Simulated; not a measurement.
Geometry optimisation: input, command and trajectory.

```yaml
crystal:
  lattice:
    - [0.0, 3.640641141, 3.640641141]
    - [3.640641141, 0.0, 3.640641141]
    - [3.640641141, 3.640641141, 0.0]
  atoms:
    - { symbol: Mn, position: [0.5, 0.5, 0.5], spin: 2.55 }
    - { symbol: Sn, position: [0.0, 0.0, 0.0] }
    - { symbol: B, position: [0.25, 0.25, 0.25] }
    - { symbol: B, position: [0.75, 0.75, 0.75] }
    - { symbol: O, position: [0.7707, 0.2293, 0.2293], spin: -0.15 }
    - { symbol: O, position: [0.2293, 0.7707, 0.2293], spin: -0.15 }
    - { symbol: O, position: [0.2293, 0.7707, 0.7707], spin: -0.15 }
    - { symbol: O, position: [0.7707, 0.2293, 0.7707], spin: -0.15 }
    - { symbol: O, position: [0.2293, 0.2293, 0.7707], spin: -0.15 }
    - { symbol: O, position: [0.7707, 0.7707, 0.2293], spin: -0.15 }
basis:
  ecutwfc: 420
kpoints:
  mp_grid: { grid: [4, 4, 4] }
hamiltonian:
  xc: pbe
scf:
  occupations: { method: gaussian, width: 0.1 }
  lower_state_search: "off"
output:
  forces: true
  stress: true
  eigenvalues: true
  populations: true
magnetization:
  spin_polarized: true
relax:
  adjacent_minimum: "off"
  f_tol: 0.04
  max_steps: 70
  cell: { stress_tol: 0.4 }
```

```bash
dft run input.yaml --threads 1 --pin off --max-ram 2560MiB --backend cpu --events-out ev --progress --plain --runs-dir out
```

Level of theory: DFT PBE, scalar-relativistic, plane waves, PAW.

Of 9 frames 9 are shown, positions in Å and forces in eV/Å; the SCF threshold varies from step to step. Steps run on the plane waves of an earlier cell, with a Pulay correction in the pressure. The basis is chosen afresh for the last frame, the zero of the energies, and at times for earlier ones too; energy and pressure step there, also at an unchanged geometry. Here that happened at step 7 (-16 meV/atom, 1.7 GPa); the frames before carry an error of that size.

```xyz
10
Lattice="0.0000 3.6406 3.6406 3.6406 0.0000 3.6406 3.6406 3.6406 0.0000" Properties=species:S:1:pos:R:3:forces:R:3 pbc="T T T" step=1 free_energy_over_end_meV_per_atom=1468.87 pressure_GPa=81.93
Mn    3.6406    3.6406    3.6406    0.0000    0.0000    0.0000
Sn    0.0000    0.0000    0.0000    0.0000    0.0000    0.0000
B     1.8203    1.8203    1.8203    0.0000    0.0000    0.0000
B     5.4610    5.4610    5.4610    0.0000    0.0000    0.0000
O     1.6696    3.6406    3.6406   18.1170    0.0000    0.0000
O     3.6406    1.6696    3.6406    0.0000   18.1170    0.0000
O     5.6117    3.6406    3.6406  -18.1170    0.0000    0.0000
O     3.6406    5.6117    3.6406    0.0000  -18.1170    0.0000
O     3.6406    3.6406    1.6696    0.0000    0.0000   18.1170
O     3.6406    3.6406    5.6117    0.0000    0.0000  -18.1170
10
Lattice="0.0000 3.7819 3.7819 3.7819 0.0000 3.7819 3.7819 3.7819 0.0000" Properties=species:S:1:pos:R:3:forces:R:3 pbc="T T T" step=2 free_energy_over_end_meV_per_atom=173.75 pressure_GPa=11.37
Mn    3.7819    3.7819    3.7819    0.0000    0.0000    0.0000
Sn    0.0000    0.0000    0.0000    0.0000    0.0000    0.0000
B     1.8910    1.8910    1.8910    0.0000    0.0000    0.0000
B     5.6729    5.6729    5.6729    0.0000    0.0000    0.0000
O     1.8922    3.7819    3.7819    4.9120    0.0000    0.0000
O     3.7819    1.8922    3.7819    0.0000    4.9120    0.0000
O     5.6716    3.7819    3.7819   -4.9120    0.0000    0.0000
O     3.7819    5.6716    3.7819    0.0000   -4.9120    0.0000
O     3.7819    3.7819    1.8922    0.0000    0.0000    4.9120
O     3.7819    3.7819    5.6716    0.0000    0.0000   -4.9120
10
Lattice="0.0000 3.7519 3.7519 3.7519 0.0000 3.7519 3.7519 3.7519 0.0000" Properties=species:S:1:pos:R:3:forces:R:3 pbc="T T T" step=3 free_energy_over_end_meV_per_atom=36.21 pressure_GPa=11.13
Mn    3.7519    3.7519    3.7519    0.0000    0.0000    0.0000
Sn    0.0000    0.0000    0.0000    0.0000    0.0000    0.0000
B     1.8759    1.8759    1.8759    0.0000    0.0000    0.0000
B     5.6278    5.6278    5.6278    0.0000    0.0000    0.0000
O     1.9637    3.7519    3.7519    0.8511    0.0000    0.0000
O     3.7519    1.9637    3.7519    0.0000    0.8511    0.0000
O     5.5400    3.7519    3.7519   -0.8511    0.0000    0.0000
O     3.7519    5.5400    3.7519    0.0000   -0.8511    0.0000
O     3.7519    3.7519    1.9637    0.0000    0.0000    0.8511
O     3.7519    3.7519    5.5400    0.0000    0.0000   -0.8511
10
Lattice="0.0000 3.7987 3.7987 3.7987 0.0000 3.7987 3.7987 3.7987 0.0000" Properties=species:S:1:pos:R:3:forces:R:3 pbc="T T T" step=4 free_energy_over_end_meV_per_atom=17.64 pressure_GPa=3.28
Mn    3.7987    3.7987    3.7987    0.0000    0.0000    0.0000
Sn    0.0000    0.0000    0.0000    0.0000    0.0000    0.0000
B     1.8994    1.8994    1.8994    0.0000    0.0000    0.0000
B     5.6981    5.6981    5.6981    0.0000    0.0000    0.0000
O     1.9987    3.7987    3.7987    0.3355    0.0000    0.0000
O     3.7987    1.9987    3.7987    0.0000    0.3355    0.0000
O     5.5988    3.7987    3.7987   -0.3355    0.0000    0.0000
O     3.7987    5.5988    3.7987    0.0000   -0.3355    0.0000
O     3.7987    3.7987    1.9987    0.0000    0.0000    0.3355
O     3.7987    3.7987    5.5988    0.0000    0.0000   -0.3355
10
Lattice="0.0000 3.8212 3.8212 3.8212 0.0000 3.8212 3.8212 3.8212 0.0000" Properties=species:S:1:pos:R:3:forces:R:3 pbc="T T T" step=5 free_energy_over_end_meV_per_atom=16.25 pressure_GPa=-0.03
Mn    3.8212    3.8212    3.8212    0.0000    0.0000    0.0000
Sn    0.0000    0.0000    0.0000    0.0000    0.0000    0.0000
B     1.9106    1.9106    1.9106    0.0000    0.0000    0.0000
B     5.7318    5.7318    5.7318    0.0000    0.0000    0.0000
O     2.0170    3.8212    3.8212    0.0618    0.0000    0.0000
O     3.8212    2.0170    3.8212    0.0000    0.0618    0.0000
O     5.6253    3.8212    3.8212   -0.0618    0.0000    0.0000
O     3.8212    5.6253    3.8212    0.0000   -0.0618    0.0000
O     3.8212    3.8212    2.0170    0.0000    0.0000    0.0618
O     3.8212    3.8212    5.6253    0.0000    0.0000   -0.0618
10
Lattice="0.0000 3.8209 3.8209 3.8209 0.0000 3.8209 3.8209 3.8209 0.0000" Properties=species:S:1:pos:R:3:forces:R:3 pbc="T T T" step=6 free_energy_over_end_meV_per_atom=16.21 pressure_GPa=0.02
Mn    3.8209    3.8209    3.8209    0.0000    0.0000    0.0000
Sn    0.0000    0.0000    0.0000    0.0000    0.0000    0.0000
B     1.9105    1.9105    1.9105    0.0000    0.0000    0.0000
B     5.7314    5.7314    5.7314    0.0000    0.0000    0.0000
O     2.0184    3.8209    3.8209   -0.0021    0.0000    0.0000
O     3.8209    2.0184    3.8209    0.0000   -0.0021    0.0000
O     5.6235    3.8209    3.8209    0.0021    0.0000    0.0000
O     3.8209    5.6235    3.8209    0.0000    0.0021    0.0000
O     3.8209    3.8209    2.0184    0.0000    0.0000   -0.0021
O     3.8209    3.8209    5.6235    0.0000    0.0000    0.0021
10
Lattice="0.0000 3.8209 3.8209 3.8209 0.0000 3.8209 3.8209 3.8209 0.0000" Properties=species:S:1:pos:R:3:forces:R:3 pbc="T T T" step=7 free_energy_over_end_meV_per_atom=0.59 pressure_GPa=1.69
Mn    3.8209    3.8209    3.8209    0.0000    0.0000    0.0000
Sn    0.0000    0.0000    0.0000    0.0000    0.0000    0.0000
B     1.9105    1.9105    1.9105    0.0000    0.0000    0.0000
B     5.7314    5.7314    5.7314    0.0000    0.0000    0.0000
O     2.0184    3.8209    3.8209   -0.0139    0.0000    0.0000
O     3.8209    2.0184    3.8209    0.0000   -0.0139    0.0000
O     5.6235    3.8209    3.8209    0.0139    0.0000    0.0000
O     3.8209    5.6235    3.8209    0.0000    0.0139    0.0000
O     3.8209    3.8209    2.0184    0.0000    0.0000   -0.0139
O     3.8209    3.8209    5.6235    0.0000    0.0000    0.0139
10
Lattice="0.0000 3.8324 3.8324 3.8324 0.0000 3.8324 3.8324 3.8324 0.0000" Properties=species:S:1:pos:R:3:forces:R:3 pbc="T T T" step=8 free_energy_over_end_meV_per_atom=0.47 pressure_GPa=0.21
Mn    3.8324    3.8324    3.8324    0.0000    0.0000    0.0000
Sn    0.0000    0.0000    0.0000    0.0000    0.0000    0.0000
B     1.9162    1.9162    1.9162    0.0000    0.0000    0.0000
B     5.7487    5.7487    5.7487    0.0000    0.0000    0.0000
O     2.0243    3.8324    3.8324    0.0007    0.0000    0.0000
O     3.8324    2.0243    3.8324    0.0000    0.0007    0.0000
O     5.6406    3.8324    3.8324   -0.0007    0.0000    0.0000
O     3.8324    5.6406    3.8324    0.0000   -0.0007    0.0000
O     3.8324    3.8324    2.0243    0.0000    0.0000    0.0007
O     3.8324    3.8324    5.6406    0.0000    0.0000   -0.0007
10
Lattice="0.0000 3.8324 3.8324 3.8324 0.0000 3.8324 3.8324 3.8324 0.0000" Properties=species:S:1:pos:R:3:forces:R:3 pbc="T T T" step=9 free_energy_over_end_meV_per_atom=0.00 pressure_GPa=0.25
Mn    3.8324    3.8324    3.8324    0.0000    0.0000    0.0000
Sn    0.0000    0.0000    0.0000    0.0000    0.0000    0.0000
B     1.9162    1.9162    1.9162    0.0000    0.0000    0.0000
B     5.7487    5.7487    5.7487    0.0000    0.0000    0.0000
O     2.0243    3.8324    3.8324    0.0004    0.0000    0.0000
O     3.8324    2.0243    3.8324    0.0000    0.0004    0.0000
O     5.6406    3.8324    3.8324   -0.0004    0.0000    0.0000
O     3.8324    5.6406    3.8324    0.0000   -0.0004    0.0000
O     3.8324    3.8324    2.0243    0.0000    0.0000    0.0004
O     3.8324    3.8324    5.6406    0.0000    0.0000   -0.0004
```

The start puts this composition into another compound's structure type, which needn't suit it. At the end the space group is Fm-3m (tolerance 0.05 Å).

Time: 2 min on 1 thread of Intel(R) Xeon(R) Processor @ 2.50GHz (Skylake/Cascade Lake) (shared host), peak memory 0.5 GiB.

The k mesh is coarse. The cell holds one magnetic atom, so it can only be ferromagnetic; an antiferromagnetic order may lie lower.